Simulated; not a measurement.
## Rocksalt alloy of LiCl and LiBr (30 of 32 Cl sites exchanged), 64 atoms

PAW, plane waves. PBEsol relaxation of volume and atoms (shape held) at the single k point (¼, ¼, ¼) without its symmetry partners; single points on the relaxed atoms at the Γ point alone, onto which points of the small cell's zone fold. Arrangement: quasirandom. No spin–orbit coupling unless named.

Relaxed structure:

```cif
data_structure
_symmetry_space_group_name_H-M 'P 1'
_symmetry_Int_Tables_number 1
_cell_length_a 10.7815
_cell_length_b 10.7815
_cell_length_c 10.7815
_cell_angle_alpha 90.000
_cell_angle_beta 90.000
_cell_angle_gamma 90.000
_cell_volume 1253.23
loop_
_atom_site_label
_atom_site_type_symbol
_atom_site_fract_x
_atom_site_fract_y
_atom_site_fract_z
_atom_site_occupancy
Br1 Br 0.24915 0.00110 0.00014 1
Br2 Br 0.24991 0.99997 0.50024 1
Br3 Br 0.24989 0.49988 0.50021 1
Br4 Br 0.75097 0.00119 0.00028 1
Br5 Br 0.75018 0.99996 0.50019 1
Br6 Br 0.75127 0.49904 0.00001 1
Br7 Br 0.75015 0.49985 0.50021 1
Br8 Br 0.00062 0.25000 0.50027 1
Br9 Br 0.00160 0.74859 0.00048 1
Br10 Br 0.00049 0.74972 0.50043 1
Br11 Br 0.49922 0.25111 0.00027 1
Br12 Br 0.50006 0.24992 0.50031 1
Br13 Br 0.49912 0.74866 0.00038 1
Br14 Br 0.50024 0.74981 0.50038 1
Br15 Br 0.00042 0.00102 0.24889 1
Br16 Br 0.00023 0.00101 0.75138 1
Br17 Br 0.00136 0.49886 0.24799 1
Br18 Br 0.00129 0.49848 0.75245 1
Br19 Br 0.50018 0.00023 0.25013 1
Br20 Br 0.50013 0.99996 0.75035 1
Br21 Br 0.49897 0.50017 0.24908 1
Br22 Br 0.49906 0.49997 0.75149 1
Br23 Br 0.24941 0.25134 0.24780 1
Br24 Br 0.24945 0.25145 0.75261 1
Br25 Br 0.25061 0.74889 0.24926 1
Br26 Br 0.25047 0.74890 0.75167 1
Br27 Br 0.75149 0.25016 0.24882 1
Br28 Br 0.75147 0.25002 0.75119 1
Br29 Br 0.75060 0.74973 0.25003 1
Br30 Br 0.75093 0.74987 0.75055 1
Cl1 Cl 0.24851 0.49834 0.00027 1
Cl2 Cl 0.00206 0.25130 0.00025 1
Li1 Li 0.00131 0.00773 0.99992 1
Li2 Li 0.99965 0.00148 0.49967 1
Li3 Li 0.00731 0.49261 0.00020 1
Li4 Li 0.00164 0.49859 0.50031 1
Li5 Li 0.49793 0.00078 0.99997 1
Li6 Li 0.49951 0.99984 0.49984 1
Li7 Li 0.49297 0.49777 0.00036 1
Li8 Li 0.49843 0.49960 0.50031 1
Li9 Li 0.24311 0.25765 0.00005 1
Li10 Li 0.24874 0.25087 0.49957 1
Li11 Li 0.24886 0.74242 0.00060 1
Li12 Li 0.25047 0.74838 0.50070 1
Li13 Li 0.75708 0.25206 0.99988 1
Li14 Li 0.75204 0.25006 0.49955 1
Li15 Li 0.75240 0.74917 0.00058 1
Li16 Li 0.75084 0.74959 0.50066 1
Li17 Li 0.25014 0.00045 0.24851 1
Li18 Li 0.25035 0.00065 0.75195 1
Li19 Li 0.25005 0.50003 0.24206 1
Li20 Li 0.24993 0.50041 0.75706 1
Li21 Li 0.75053 0.99974 0.25018 1
Li22 Li 0.75053 0.00002 0.75058 1
Li23 Li 0.75038 0.49938 0.24881 1
Li24 Li 0.75027 0.49963 0.75184 1
Li25 Li 0.00057 0.24989 0.24203 1
Li26 Li 0.00069 0.24973 0.75795 1
Li27 Li 0.00132 0.74988 0.24915 1
Li28 Li 0.00158 0.74951 0.75228 1
Li29 Li 0.50062 0.25051 0.24894 1
Li30 Li 0.49998 0.25013 0.75121 1
Li31 Li 0.50141 0.75070 0.25018 1
Li32 Li 0.50166 0.75002 0.75110 1
```

(1) What are the mean bond lengths by pair (pairs within 1.2 times the sum of covalent radii, less contacts 15 % beyond the pair's median; cation–cation pairs of compounds aside; long ionic contacts are cut short by that bound)?

(2) What gap lies between the top filled and the lowest empty level in the single points?

Answers

(1) Br–Li 2.701 ± 0.024 Å (standard deviation, 180 bonds); Cl–Li 2.615 ± 0.015 Å (standard deviation, 12 bonds).

(2) HSE06 6.42 eV (2.2 min on 7 threads of Neoverse-V2).
